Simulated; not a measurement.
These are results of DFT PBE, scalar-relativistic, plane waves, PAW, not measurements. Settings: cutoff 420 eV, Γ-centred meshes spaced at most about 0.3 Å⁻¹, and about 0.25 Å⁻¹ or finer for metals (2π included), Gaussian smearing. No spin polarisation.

Each guess is relaxed in cell and atoms at zero pressure, on a coarse mesh first where it starts far from rest and then on a converged one. The steps can't lower the symmetry of the start, but it can rise. Energies are static (0 K, no zero-point motion).

Two unrelaxed guesses for Cd2BiO2:

A.

```yaml
crystal:
  lattice:
    - [4.03024, 0.00000, 0.00000]
    - [-2.01512, 3.49029, 0.00000]
    - [0.00000, 0.00000, 8.15362]
  atoms:
    - { symbol: Cd, position: [0.33333, 0.66667, 0.64502] }
    - { symbol: Cd, position: [0.66667, 0.33333, 0.64502] }
    - { symbol: Bi, position: [0.00000, 0.00000, 0.32458] }
    - { symbol: O, position: [0.00000, 0.00000, 0.56701] }
    - { symbol: O, position: [0.00000, 0.00000, 0.10402] }
```

B.

```yaml
crystal:
  lattice:
    - [4.85256, 0.00000, 0.00000]
    - [0.00000, 4.85256, 0.00000]
    - [0.00000, 0.00000, 4.47217]
  atoms:
    - { symbol: Cd, position: [0.50000, 0.00000, 0.35986] }
    - { symbol: Cd, position: [0.00000, 0.50000, 0.35986] }
    - { symbol: Bi, position: [0.50000, 0.50000, 0.47346] }
    - { symbol: O, position: [0.50000, 0.00000, 0.91548] }
    - { symbol: O, position: [0.00000, 0.50000, 0.91548] }
```

Problem. Where do they end, and which end is lower?

Solution. B ends lower, by 0.51 eV/atom. A: P6mm at 22.9 Å³/atom → P6mm at 27.7 Å³/atom; B: P4mm at 21.1 Å³/atom → P4/mmm at 21.6 Å³/atom. Counting O atoms around Bi and Cd (those within 1.25 times the shortest such distance or 1.15 times the sum of covalent radii, 1.27 where that leaves under three; the shortest distance is added where it exceeds 1.18 times the sum of covalent radii), the end of A has Cd 3 from 2.6 Å, Bi 1 and the end of B has Cd 2, Bi 4. End of A. Conventional cell: a = 4.473 Å, c = 8.003 Å. Cd has 3 Cd at 2.58 Å and 3 O at 2.59 Å; Bi has 1 O at 1.97 Å and 1 O at 3.12 Å; O on its first site has 6 Cd at 2.59 Å, 1 O at 2.92 Å and 1 Bi at 3.12 Å; 1 more site not described. End of B. Conventional cell: a = 4.913 Å, c = 4.465 Å. Cd has 2 O at 2.23 Å; around Bi lie 4 O at 2.46 Å; around O lie 2 Cd at 2.23 Å and 2 Bi at 2.46 Å.

Ends held by symmetry can be saddle points. Weakly bound directions are ill-defined at this level, which has no dispersion term (P6mm), and this can change margins and order among such cells. Spin–orbit coupling, which can matter for Bi, is left out. In P4/mmm, P6mm an odd number of electrons in the primitive cell allows no gap without spin; a larger cell or a magnetic state could open one.
